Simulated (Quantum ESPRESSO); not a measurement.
Input of a Quantum ESPRESSO 7.5 run:

Contents of pw.in:

```
&CONTROL
  calculation = 'scf'
  prefix = 'pwscf'
  outdir = './tmp'
  pseudo_dir = './pseudo'
  tprnfor = .true.
  tstress = .true.
  disk_io = 'nowf'
/
&SYSTEM
  ibrav = 0
  nat = 3
  ntyp = 2
  ecutwfc = 55
  ecutrho = 440
  nbnd = 24
  occupations = 'smearing'
  smearing = 'fd'
  degauss = 0.00367493
/
&ELECTRONS
  conv_thr = 6d-10
  electron_maxstep = 120
  mixing_beta = 0.5
/
ATOMIC_SPECIES
P     30.9738 P.pbe-n-rrkjus_psl.1.0.0.UPF
Pb   207.2000 Pb.pbe-dn-kjpaw_psl.0.2.2.UPF
CELL_PARAMETERS angstrom
   4.6265748400    0.0000000000    0.0000000000
  -2.3132874200    4.0067313400    0.0000000000
   0.0000000000    0.0000000000    5.2874868900
ATOMIC_POSITIONS crystal
P      0.0000000000    0.0000000000    0.9967861200
Pb     0.6666666700    0.3333333300    0.4876069400
Pb     0.3333333300    0.6666666700    0.4876069400
K_POINTS automatic
7 7 5 0 0 0
```

Potentials or basis: SSSP 1.3 efficiency PBE.

Run with:

```bash
$ OMP_NUM_THREADS=1 pw.x -in pw.in > pw.out
```

Predict the largest force.

0.130 eV/Å.

Predict the band gap on the k mesh.

none (metal or under the smearing width).

Stress tensor (GPa, compression positive):
```
14.27  0.00  0.00
 0.00 14.27  0.00
 0.00  0.00 -9.41
```

The run has no spin-orbit coupling, so splittings on Pb are missing.

Timing: the PBE single point behind this (3 atoms in its input) took 40 s (wall time) on one thread of AMD EPYC 9R45 (Zen 5). The host was shared with other jobs, which can slow a run.
